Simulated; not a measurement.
Input

```yaml
crystal:
  lattice:
    - [3.8700620377, -2.31260273, 0.0]
    - [3.8700620377, 2.31260273, 0.0]
    - [0.0, 0.0, 9.8887364214]
  atoms:
    - { symbol: I, position: [0.8457316494, 0.1542683506, 0.1200270607] }
    - { symbol: I, position: [0.6542683506, 0.3457316494, 0.6200270607] }
    - { symbol: I, position: [0.1542683506, 0.8457316494, 0.8799729393] }
    - { symbol: I, position: [0.3457316494, 0.6542683506, 0.3799729393] }
hamiltonian:
  xc: r2scan0
  pseudopotentials:
    kind: paw
    paw:
      I: "pseudopotentials/I.paw"
basis:
  ecutwfc: 500
  fft_grid_basis: typed
kpoints:
  mp_grid: { grid: [4, 4, 2], shift: [0, 0, 0] }
magnetization:
  spin_polarized: false
scf:
  occupations: { method: fermi_dirac, width: 0.1 }
```

Output

```
Engine: dft, x86_64-unknown-linux-gnu
Pseudopotentials: kind: paw
Pseudopotential: I, paw, valence charge 17, recommended cutoff 500 eV (meta_gga) 
Functional definition: r2SCAN0
  parameter a = 0.25
  parameter k0 = 0.174
  parameter k1 = 0.065
  parameter a1 = 4.9479
  exchange = (1 - a)*r2scan_x(k0 = k0, k1 = k1, a1 = a1) + a*exact_x
  correlation = r2scan_c
Crystal: 4 atoms, lattice volume = 177.007 Å³
Basis set: ecut = 500 eV, 4507 PW (Γ), exchange–correlation on 144×144×300 points (64 copies of the dense FFT grid, shifted against one another)
Bands: 41, of which v1, the nominal top of the filled ones, is band 34 counted from 1 (33 counted from 0)
Symmetry: 8 space group operations
Space group: Cmce (ITA 64), of the structure as read, at distance tolerance 5.6e-5 Å
k-points: 14 of 32
Non-local potential: I, projectors of the file, l = 0: 2, l = 1: 2, l = 2: 2, l = 3: 2
PAW form: soft (Blöchl's): semilocal exchange-correlation on the pseudo side does not see the compensation charge
PAW frozen core: I, regenerated for the run's functional, and the local potential with it (the file was generated under x = pbe(κ = 0.804, μ = 0.2195149727645171), c = pbe(β = 0.06672455060314922))
PAW one-centre angular grid: I, 590 points (default); XC on 160 Gauss nodes
Initial density: superposition of atomic densities (neutral atoms: chi_scale 0, normalization atom), corrected by the library's trained network
Initial wavefunctions: pseudopotential atomic-orbital guess
Functional: x = r2scan, c = r2scan; τ floored in thin density (d = 2e-4 eV/Å³), warm-up for x = 0.75 r2scan + 0.25 exact, c = r2scan; τ floored in thin density (d = 2e-4 eV/Å³)
SCF iter   1: F=—  HF=-30112.085475 eV  |F-HF|=—  |Δ(HF+E_count)|=         —  Δρ=3.23e-3  dr2=1.87e-2  dr2_τ=6.24e-3  ethr=1.77e-3  ⟨swp⟩=13.8  Hψ=2597  notcnv=0  reapply=1
iter 2 solved again at ethr=2.29e-6 eV; its pass at ethr=2.74e-5 eV (dr2=1.56e-3 eV) is discarded
SCF iter   2: F=—  HF=-30112.088594 eV  |F-HF|=—  |Δ(HF+E_count)|=   3.12e-3  Δρ=1.13e-3  dr2=1.53e-3  dr2_τ=4.14e-5  ethr=2.29e-6  ⟨swp⟩=2.1  Hψ=2734  notcnv=0  defer=1
SCF iter   3: F=-30112.089012 eV  HF=-30112.088920 eV  |F-HF|=9.24e-5  |Δ(HF+E_count)|=   3.26e-4  Δρ=3.63e-4  dr2=1.36e-4  dr2_τ=4.23e-6  ethr=2.25e-6  ⟨swp⟩=3.0  Hψ=1219  notcnv=0
SCF 1 stopped early in 3 iterations: F = -30112.089012 eV  dr2 = 1.36e-4
Initial density: handed on by an earlier stage of this run
Initial wavefunctions: those handed on with the density
Functional: x = 0.75 r2scan + 0.25 exact, c = r2scan; τ floored in thin density (d = 2e-4 eV/Å³)
Frozen-core exchange: fock
SCF iter   1: F=—  HF=-30112.348174 eV  |F-HF|=—  |Δ(HF+E_count)|=         —  Δρ=2.50e-3  dr2=8.48e-3  dr2_τ=1.33e-4  ethr=2.00e-6  ⟨swp⟩=8.9  Hψ=2542  notcnv=0
SCF iter   2: F=—  HF=-30112.346625 eV  |F-HF|=—  |Δ(HF+E_count)|=   1.55e-3  Δρ=8.74e-4  dr2=4.12e-3  dr2_τ=1.48e-5  ethr=2.00e-6  ⟨swp⟩=3.9  Hψ=1295  notcnv=0
SCF iter   3: F=—  HF=-30112.362856 eV  |F-HF|=—  |Δ(HF+E_count)|=   1.62e-2  Δρ=5.81e-4  dr2=6.46e-4  dr2_τ=4.98e-6  ethr=1.00e-6  ⟨swp⟩=4.0  Hψ=1687  notcnv=0
SCF iter   4: F=—  HF=-30112.363637 eV  |F-HF|=—  |Δ(HF+E_count)|=   7.82e-4  Δρ=2.19e-4  dr2=6.53e-5  dr2_τ=6.39e-7  ethr=6.13e-7  ⟨swp⟩=3.3  Hψ=1212  notcnv=0
SCF iter   5: F=-30112.363629 eV  HF=-30112.363630 eV  |F-HF|=4.53e-7  |Δ(HF+E_count)|=   7.73e-6  Δρ=6.02e-5  dr2=1.43e-5  dr2_τ=8.92e-8  ethr=7.72e-8  ⟨swp⟩=4.3  Hψ=1364  notcnv=0  defer=3
SCF 2 stopped early in 5 iterations: F = -30112.363629 eV  dr2 = 1.43e-5
hybrid outer 1: dexx = +2.150e-2 eV, tail = 1.86e-4 eV
Frozen-core exchange: fock
SCF iter   1: F=—  HF=-30112.363652 eV  |F-HF|=—  |Δ(HF+E_count)|=         —  Δρ=5.85e-5  dr2=7.35e-6  dr2_τ=1.21e-7  ethr=1.36e-6  ⟨swp⟩=6.4  Hψ=1324  notcnv=0
iter 2 solved again at ethr=8.60e-10 eV; its pass at ethr=9.03e-9 eV (dr2=5.85e-7 eV) is discarded
SCF iter   2: F=—  HF=-30112.363652 eV  |F-HF|=—  |Δ(HF+E_count)|=   5.30e-7  Δρ=2.10e-5  dr2=1.78e-6  dr2_τ=1.82e-8  ethr=8.60e-10  ⟨swp⟩=2.3  Hψ=2846  notcnv=0  defer=1
SCF iter   3: F=—  HF=-30112.363657 eV  |F-HF|=—  |Δ(HF+E_count)|=   5.03e-6  Δρ=1.34e-5  dr2=3.70e-7  dr2_τ=3.47e-9  ethr=8.57e-10  ⟨swp⟩=4.7  Hψ=1482  notcnv=0  defer=3
SCF iter   4: F=-30112.363657 eV  HF=-30112.363657 eV  |F-HF|=1.74e-8  |Δ(HF+E_count)|=   2.54e-7  Δρ=4.72e-6  dr2=3.86e-8  dr2_τ=5.98e-10  ethr=4.24e-10  ⟨swp⟩=4.6  Hψ=1332  notcnv=0  defer=12
SCF 3 converged in 4 iterations: F = -30112.363657 eV  dr2 = 3.86e-8
hybrid outer 2: dexx = +7.427e-6 eV, tail = 1.88e-7 eV, Δε = 3.66e-3 eV (about 2.25e-4 eV left of the loop's levels)
hybrid SCF converged: 2 outer / 9 inner (+3 warm-up), last move |dexx| = 7.43e-6 eV, tail = 1.88e-7 eV
Stability not checked: this state was not tested for a lower state beside it, because the functional holds exact exchange (a hybrid, or Hartree-Fock), whose exchange loop this test does not read (fock_operator; see scf.lower_state_search)
Free energy (F): -30112.363658 eV
Frozen-core exchange: fock
Harris-Foulkes:  -30112.363658 eV  (|F-HF|=1.74e-8)
Internal energy: -30112.363656 eV  (E = F + TS)
E sigma→0 (E₀):  -30112.363657 eV
Entropy (-TS):   -0.000002 eV (-0.000 meV/atom)
Fermi energy:    4.650091 eV
--- Per-component energies (eV) ---
  E_band       = -1840.955468
  E_kinetic    = 751.692031
  E_local      = -8362.624945  (includes V_loc(G=0)·N_el)
  E_nonlocal   = -370.188417
  E_hartree    = 4258.915107
  E_xc         = -374.371271
  E_vxc        = -424.173573  (∫ρ·V_xc dr)
  E_exx        = -227.954977  (= α·E_x^exact, valence–valence)
  E_paw        = -19226.055322  (= ΣΔE_a)
  E_vpaw       = -1518.684241  (= ΣTr[D̂ρ^β])
  E_aug_tail   = -0.000111  (compensation charges beyond the density's cutoff)
  E_vtau       = 21.098864  (kinetic-family band-sum trace: ∫τ·v_τ [+ j·A + Jᵃ·Aᵃ] dr)
  E_ewald      = -6560.781053
  E_core_change = -0.994699  (= ΣΔE_core)
  E_smearing   = -0.000002  (= −TS)
  E_closure    = -0.000000  (closes the sum)
  Σ components = -30112.363658   (vs F -30112.363658, Δ=0.00e0)
--- Band table (eV; the first three rows and the last of 14) ---
  k-point 0: bands = ["-44.8495", "-44.8437", "-44.7577", "-44.7520", "-44.7232", "-44.7183", "-44.6963", "-44.6914", "-44.6722", "-44.6714", "-44.6454", "-44.6446", "-44.3577", "-44.3575", "-44.3572", "-44.3565", "-44.3556", "-44.3551", "-44.3544", "-44.3534", "-11.6095", "-10.9168", "-9.6638", "-8.3482", "-1.5136", "0.1600", "1.2988", "1.5263", "1.6282", "1.9101", "2.0054", "2.7306", "2.7844", "3.2094", "5.9868", "7.0426"]
  k-point 1: bands = ["-44.8467", "-44.8467", "-44.7547", "-44.7547", "-44.7210", "-44.7210", "-44.6936", "-44.6936", "-44.6718", "-44.6718", "-44.6450", "-44.6450", "-44.3575", "-44.3575", "-44.3571", "-44.3571", "-44.3553", "-44.3553", "-44.3538", "-44.3538", "-11.3461", "-11.3461", "-8.9473", "-8.9473", "-0.7590", "-0.7590", "1.6002", "1.6002", "1.6862", "1.6862", "2.3183", "2.3183", "3.0296", "3.0296", "6.3658", "6.3658"]
  k-point 2: bands = ["-44.8486", "-44.8445", "-44.7569", "-44.7529", "-44.7224", "-44.7190", "-44.6955", "-44.6920", "-44.6720", "-44.6715", "-44.6453", "-44.6447", "-44.3576", "-44.3573", "-44.3570", "-44.3563", "-44.3554", "-44.3551", "-44.3544", "-44.3537", "-11.3827", "-10.8627", "-9.4781", "-8.5657", "-1.5093", "-0.6313", "0.6074", "0.6824", "1.2825", "1.5516", "2.5061", "2.5537", "2.8262", "2.9524", "6.2580", "6.8405"]
  k-point 13: bands = ["-44.8467", "-44.8467", "-44.7547", "-44.7547", "-44.7210", "-44.7210", "-44.6936", "-44.6936", "-44.6717", "-44.6717", "-44.6448", "-44.6448", "-44.3572", "-44.3572", "-44.3569", "-44.3569", "-44.3552", "-44.3552", "-44.3537", "-44.3537", "-11.1064", "-11.1064", "-8.8095", "-8.8095", "-0.7327", "-0.7327", "-0.2682", "-0.2682", "1.3769", "1.3769", "2.0826", "2.0826", "2.1023", "2.1023", "6.2128", "6.2128"]
  guard bands above this table: 5 of the run's 41 bands. The solve was not asked for them (output.publish_guard_bands: true or output.eigenvalues: true publishes all)
```

The run behind this (4 atoms in its input) needed 60 s on 4 threads (processor not recorded). The program was a development build.
